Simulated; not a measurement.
Relaxation: ThS

Launch command:

```bash
dft run input.yaml --threads 2 --pin off --max-ram 2560MiB --backend cpu --events-out ev --progress --plain --runs-dir out
```

The input file (plane waves):

```yaml
crystal:
  lattice:
    - [0.0, 2.81359, 2.81359]
    - [2.81359, 0.0, 2.81359]
    - [2.81359, 2.81359, 0.0]
  atoms:
    - { symbol: S, position: [0.5, 0.5, 0.5] }
    - { symbol: Th, position: [0.0, 0.0, 0.0] }
  symmetry: { tolerance: 0.0003 }
kpoints:
  mp_grid: { grid: [10, 10, 10], shift: [0, 0, 0] }
magnetization:
  spin_polarized: false
scf:
  occupations: { method: fermi_dirac }
  lower_state_search: "off"
hamiltonian:
  pseudopotentials: { kind: paw }
  xc: pbe
basis:
  ecutwfc: 420
  fft_grid_basis: typed
relax:
  max_steps: 80
  cell: { p_target: 0.0 }
  f_tol: 0.03
output:
  forces: true
  stress: true
  eigenvalues: true
  bader: true
  populations: true
  elf: true
  write_potential: true
  volumetric_format: npy
  dos:
    e_range: [-12, 8]
    de: 0.05
    projected: { site_lists: { S: [S], Th: [Th] } }
  write_density: true
checkpoint:
  read: saved_state
```

Origin of the cell: a known structure type with other elements, at an estimated volume, so it need not be a known compound.

The smearing width isn't typed, so it takes its default of 0.1 eV.

The saved state is a converged single point of the same cell.

Steps («new basis» is an SCF on plane waves selected anew at the same cell):

```tsv
step	ΔF (meV/atom)	max force component (eV/Å)	P (GPa)	volume (Å³)	SCF iterations	step was
1	0.0	0.000	6.27	44.55	5	accepted
2	52.3	0.000	-9.06	51.38	6	rejected
3	-19.5	0.000	-0.97	47.11	8	accepted
4	-20.2	0.000	-0.08	46.75	4	accepted
5	-20.2	0.000	0.00	46.72	3	accepted
6	-20.3	0.000	-0.01	46.72	5	new basis
```

Step 1, with forces in eV/Å:

```xyz
2
Lattice="0.000 2.814 2.814 2.814 0.000 2.814 2.814 2.814 0.000" Properties=species:S:1:pos:R:3:forces:R:3 pbc="T T T" step=1
S     2.814    2.814    2.814    0.000    0.000    0.000
Th    0.000    0.000    0.000    0.000    0.000    0.000
```

Step 3, with forces in eV/Å:

```xyz
2
Lattice="0.000 2.867 2.867 2.867 0.000 2.867 2.867 2.867 0.000" Properties=species:S:1:pos:R:3:forces:R:3 pbc="T T T" step=3
S     2.867    2.867    2.867    0.000    0.000    0.000
Th    0.000    0.000    0.000    0.000    0.000    0.000
```

Step 6, with forces in eV/Å:

```xyz
2
Lattice="0.000 2.859 2.859 2.859 0.000 2.859 2.859 2.859 0.000" Properties=species:S:1:pos:R:3:forces:R:3 pbc="T T T" step=6
S     2.859    2.859    2.859    0.000    0.000    0.000
Th    0.000    0.000    0.000    0.000    0.000    0.000
```

```
Free energy lowered by                                                                 : 20.3 meV/atom
Volume change                                                                          : 4.88 %
Final pressure                                                                         : -0.01 GPa
Relaxation steps listed                                                                : 6
Formation energy (elements under the same functional, gases as molecules, uncorrected) : -1.857 eV/atom
```

Caveats: no spin-orbit coupling, though heavy elements are present; the relaxation held the start's symmetry, so the end may be a saddle point.

Time: 9.7 s on 2 threads of Arm Neoverse V2 (shared host), peak memory 0.37 GiB, from a saved density.
